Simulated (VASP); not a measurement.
Here is a VASP 6.6.1 calculation.

File INCAR:

```
ALGO     = Normal         # electronic algorithm
EDIFF    = 1E-6           # SCF threshold, eV
ENCUT    = 520            # plane-wave cutoff, eV
GGA      = PE             # functional
ISIF     = 2              # what is computed and relaxed
ISMEAR   = -1             # smearing method
LASPH    = True           # aspherical terms in the spheres
LCHARG   = False          # write CHGCAR
LREAL    = False          # projectors in reciprocal space
LWAVE    = False          # write WAVECAR
NBANDS   = 48             # bands
NELM     = 100            # most SCF steps
PREC     = Accurate       # precision mode
SIGMA    = 0.1            # smearing width, eV
```

The input KPOINTS:

```
k-points
0
Gamma
  3 3 4
```

File POSCAR:

```
ZrB2
1.0
    5.3159350000      0.1575960000      0.5324840000
   -0.1178510000      5.2495520000      0.4403810000
   -1.0259490000      0.2636740000      4.1559880000
B Zr
8 4
Direct
    0.6776030000      0.9810527196      0.2524223521
    0.2584264337      0.7617254320      0.0342307657
    0.5648148914      0.3873512965      0.7373334466
    0.6064213012      0.3248099924      0.3541550675
    0.8751409108      0.1764362616      0.4674520932
    0.4386603582      0.1904326205      1.0368900175
    0.5345579662      0.6696042844      0.2566286119
    0.9609162329      0.8739781042      0.4900936021
    0.0001630561      0.1817613887      0.9795711424
    0.3830989960      0.9457045649      0.5687282043
    0.8338815853      0.6919207644      0.9555609015
    0.1987243902      0.4713883286      0.4441783706
```

Potentials or basis: VASP PAW PBE potentials, release 64 (B, Zr_sv).

The run is started by

```bash
$ cat potpaw_PBE.64/B/POTCAR potpaw_PBE.64/Zr_sv/POTCAR > POTCAR
$ mpirun -np 1 vasp_std > vasp.out
```

Question: Estimate the band gap on the k mesh.

Answer: None (metal or under the smearing width).

Question: Predict the largest force.

Answer: 2.308 eV/Å.

Question: Predict the pressure.

Answer: 43.0 GPa.

Forces in eV/Å, atoms in the order of the input:
```
B    0.816 -0.729 -0.542
B    0.490  0.583  0.340
B    0.907 -0.951 -0.234
B   -0.093  2.045 -0.955
B    0.307 -1.507  0.612
B   -0.092  0.399 -0.349
B   -0.050  0.230  0.723
B   -0.195 -0.302 -1.569
Zr  -1.068 -1.519  0.021
Zr  -0.358  1.910  1.245
Zr   0.391 -0.897 -1.026
Zr  -1.055  0.737  1.733
```

Caveat: the k mesh is coarse (spacing up to 0.40 Å⁻¹), so the values aren't converged; the pressure on the cell as given is tens of GPa.

Timing: the PBE single point behind this (12 atoms in its input) took 96 s on one MPI rank of Intel Xeon Platinum 8259CL (Skylake/Cascade Lake). The host was shared, so the time is rough.
